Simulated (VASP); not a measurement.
Wanted: the native input for a VASP 6.6.1 run.

| Item | Value |
| --- | --- |
| Task | single point |
| Functional | PBE |
| Potentials or basis | VASP PAW PBE potentials, release 64 (Tb, Rh_pv) |
| Cutoff | 520 eV |
| k mesh | 5 × 5 × 5 |
| Occupations | methfessel-paxton, width 0.05 eV |
| Spin | collinear spin, typed start |
| Starting moments | [5.9, 0.0] μB |
| Dipole correction | no |
| Further INCAR settings | ALGO = Normal; EDIFF = 1e-07; NBANDS = 28 |

The structure of TbRh lies in POSCAR:

```
TbRh
1.0
    3.4436974400      0.0000000000      0.0000000000
    0.0000000000      3.4436974400      0.0000000000
    0.0000000000      0.0000000000      3.4436974400
Tb Rh
1 1
Direct
    0.5000000000      0.5000000000      0.5000000000
    0.0000000000      0.0000000000      0.0000000000
```

The cell was built by a generator and needn't be a form met in nature.

These files were run (other wordings do the same):

INCAR

```
PREC     = Accurate       # precision mode
ENCUT    = 520            # plane-wave cutoff, eV
EDIFF    = 1E-7           # SCF threshold, eV
ISMEAR   = 1              # smearing method
SIGMA    = 0.05           # smearing width, eV
LREAL    = False          # projectors in reciprocal space
LASPH    = True           # aspherical terms in the spheres
NELM     = 150            # most SCF steps
ALGO     = Normal         # electronic algorithm
ISIF     = 2              # what is computed and relaxed
LWAVE    = False          # write WAVECAR
LCHARG   = False          # write CHGCAR
ISPIN    = 2              # spin polarisation
MAGMOM   = 5.9 0          # initial moments
LORBIT   = 11             # projections on sites
LMAXMIX  = 6              # l up to which the mixer works
GGA      = PE             # functional
NBANDS   = 28             # bands
```

KPOINTS

```
Automatic mesh
0
Gamma
  5 5 5
```

Potentials or basis: VASP PAW PBE potentials, release 64 (Tb, Rh_pv).

Command:

```console
$ cat potpaw_PBE.64/Tb/POTCAR potpaw_PBE.64/Rh_pv/POTCAR > POTCAR
$ mpirun -np 1 vasp_std > vasp.out
```

It gave:

```yaml
Pressure: -0.3 GPa
Band_gap_on_the_k_mesh: 0.02 eV, indirect (least direct gap 0.04 eV)
Net_moment: 6.00 μB per cell
Site_moments: Tb +5.80; Rh +0.02 μB
Valence_electrons_inside_the_program's_atomic_spheres: Tb 16.31; Rh 13.82
```

Caveat: the magnetic or orbital state may not be the lowest; spin-orbit coupling is left out, which moves the levels of the heavy elements; an odd mesh through Γ misses points on the zone boundary, where band edges often lie; without U or exact exchange the f levels are misplaced, which can close gaps and shift moments and volumes.

It took 2.5 min on 1 thread of Intel(R) Xeon(R) Platinum 8375C CPU @ 2.90GHz (Ice Lake) (shared host), peak memory 0.2 GiB.
